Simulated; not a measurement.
**Formation energy of ZrCu (CsCl-type structure)**

Level of theory: DFT, PBE, scalar-relativistic, no spin polarisation; plane waves to 420 eV with PAW datasets, Γ-centred 10×10×10 mesh, 0.05 eV Gaussian smearing; PAW files: the program's generated set soft_2.

The cell came from substitution into a structure type; no database entry of this phase was matched, which doesn't show that none exists.

The structure is cubic, space group Pm-3m (No. 221). Conventional cell: a = 3.271 Å, b = 3.271 Å, c = 3.271 Å, α = 90.00°, β = 90.00°, γ = 90.00°. Zr (site symmetry m-3m) is surrounded by 8 Cu at 2.83 Å. Around Cu (site symmetry m-3m) lie 8 Zr at 2.83 Å. (Shells end 15 % past the nearest neighbour.)

The elements were computed in their standard states with the same datasets, cutoff and functional. Total energies depend on the potentials used, so only differences within one code and one set of settings carry meaning.

Energy of the relaxed cell (2 atoms, smearing extrapolated to zero): -10809.253 eV. Elements, in eV/atom: Zr -4183.837, Cu -6625.175.

What is the formation energy?

[-10809.253 − (1 × -4183.837 + 1 × -6625.175)] / 2 = -0.12 eV/atom, or -12 kJ per mole of atoms.

The value is for 0 K, without zero-point energy. A negative value shows stability against the elements alone, not against other compounds or structures.

The calculation's cell holds 31 valence electrons, an odd number. Without magnetic order each band takes two, so one stays part-filled and the crystal must be a metal. (Only strong correlation, outside this picture, could make a Mott insulator of it.)

The PBE single point behind this (2 atoms in its input) took 8.6 s on 2 threads of Arm Neoverse V1, with a peak memory of 0.35 GiB. Launch command: `dft run input.yaml --threads 2 --pin off --max-ram 2662MiB --backend cpu --events-out ev --progress --plain --runs-dir out`. The host was shared, so the time is rough. The program was a development build.
